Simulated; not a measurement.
The calculation used DFT PBE, scalar-relativistic, plane waves, PAW. All cells share a 420 eV cutoff and Γ-centred k meshes spaced at most about 0.3 Å⁻¹ (about 0.25 or finer for metals, 2π included). No spin polarisation.

All energies are static (0 K, no zero-point motion).

Question: Which of these relaxed structures of Pd2W2Se is the lowest in energy?
A.

```
CELL_PARAMETERS angstrom
2.92379 0.00000 0.00000
-1.46189 2.53207 0.00000
0.00000 0.00000 10.72644
ATOMIC_POSITIONS crystal
Pd 0.33333 0.66667 0.60812
Pd 0.66667 0.33333 0.39188
W 0.66667 0.33333 0.80654
W 0.33333 0.66667 0.19346
Se 0.00000 0.00000 0.00000
```

B.

```
CELL_PARAMETERS angstrom
-1.39286 1.39286 10.57278
1.39286 -1.39286 10.57278
1.39286 1.39286 -10.57278
ATOMIC_POSITIONS crystal
Pd 0.39237 0.39237 0.00000
Pd 0.60763 0.60763 0.00000
W 0.80208 0.80208 0.00000
W 0.19792 0.19792 0.00000
Se 0.00000 0.00000 0.00000
```

Answer: B. The other, A, lies 174 meV/atom higher. Forms: B I4/mmm; A P-3m1. Counting Pd or W atoms around Se (for each partner element, those within 1.25 times its shortest distance or 1.15 times the sum of covalent radii, where it is the nearest in units of that sum or under 1.3): B has Se 8; A has Se 6. Both come from invented guesses. Even the lowest of the cells shown lies +0.07 eV/atom against the elements.

These runs have no spin–orbit coupling, which can matter for W. Cells relaxed within their symmetry can be saddle points. Some structure types and database cells were kept out of the candidates from the start, so a known form may be missing.
